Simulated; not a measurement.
Input deck for the program, then the block of the output on the nuclei.

The cell is a structure deposited in the COD, relaxed with PBE at fixed cell and then changed (z compressed by 1 %, ions relaxed).

```yaml
crystal:
  lattice:
    - [5.779, 0.0, 0.0]
    - [0.0, 6.197, 0.0]
    - [0.0, 0.0, 2.88486]
  atoms:
    - { symbol: Ge, position: [0.1657019076, 0.6280627446, 0.0] }
    - { symbol: Ge, position: [0.8342980924, 0.3719372554, 0.0] }
    - { symbol: Ge, position: [0.3342980924, 0.1280627446, 0.5] }
    - { symbol: Ge, position: [0.6657019076, 0.8719372554, 0.5] }
    - { symbol: Pt, position: [0.0, 0.0, 0.0] }
    - { symbol: Pt, position: [0.5, 0.5, 0.5] }
kpoints:
  mp_grid: { grid: [8, 8, 16] }
scf:
  occupations: { method: fermi_dirac, width: 0.05 }
hamiltonian:
  xc: pbe
  pseudopotentials: { kind: paw }
output:
  forces: true
  stress: true
  populations: true
  efg: { quadrupole_moments_barn: { Ge: -0.196 }, contact_densities: true }
  write_density: true
  write_potential: true
  elf: true
  volumetric_format: npy
relax:
  f_tol: 0.02
  max_steps: 60
```

```sh
dft run input.yaml --threads 1 --pin off --max-ram 3072MiB --backend cpu --events-out ev --progress --plain --runs-dir out
```

The run relaxes the ions first, and the block belongs to the relaxed positions.

Of the output, the block on the nuclei alone is shown; the set-up, the SCF iterations, energies, forces and stress are cut.

```
--- PAW observables at the nuclei: V_zz in 10²¹ V/m², potentials from the cell's mean, atoms counted from 1 ---
  atom   1  Ge V_zz =    +9.730384   η = 0.5600   by run symmetry: allowed   C_q = -46.1148 MHz
            electrostatic potential = -4329.388313 V   contact ρ = 210261.721033 e/Å³
  atom   2  Ge V_zz =    +9.730384   η = 0.5600   by run symmetry: allowed   C_q = -46.1148 MHz
            electrostatic potential = -4329.388313 V   contact ρ = 210261.721033 e/Å³
  atom   3  Ge V_zz =    +9.730384   η = 0.5600   by run symmetry: allowed   C_q = -46.1148 MHz
            electrostatic potential = -4329.388313 V   contact ρ = 210261.721033 e/Å³
  atom   4  Ge V_zz =    +9.730384   η = 0.5600   by run symmetry: allowed   C_q = -46.1148 MHz
            electrostatic potential = -4329.388313 V   contact ρ = 210261.721033 e/Å³
  atom   5  Pt V_zz =   +14.190334   η = 0.4894   by run symmetry: allowed
            electrostatic potential = -16117.523115 V   contact ρ = 12084560.078269 e/Å³
  atom   6  Pt V_zz =   +14.190334   η = 0.4894   by run symmetry: allowed
            electrostatic potential = -16117.523115 V   contact ρ = 12084560.078269 e/Å³
```

The relaxation (3 steps) took 55 s of wall time (55 s of CPU time) and 1.3 GiB at its peak, on 1 thread of AMD EPYC 9R45 (Zen 5) (x86_64; 16 cores open to the job, memory cap 3.0 GiB, no GPU), a shared host with a load of 0.2 a core.

The run finds no gap above 0.1 eV (a metal, or nearly one), so the gradients can move by 10 % or more with the k-mesh. Spin–orbit coupling is left out, which by the program's warning shifts gradients at and beside heavy atoms such as Pt by some per cent, and by up to a factor of two. At this changed cell the PBE pressure is 7 GPa.
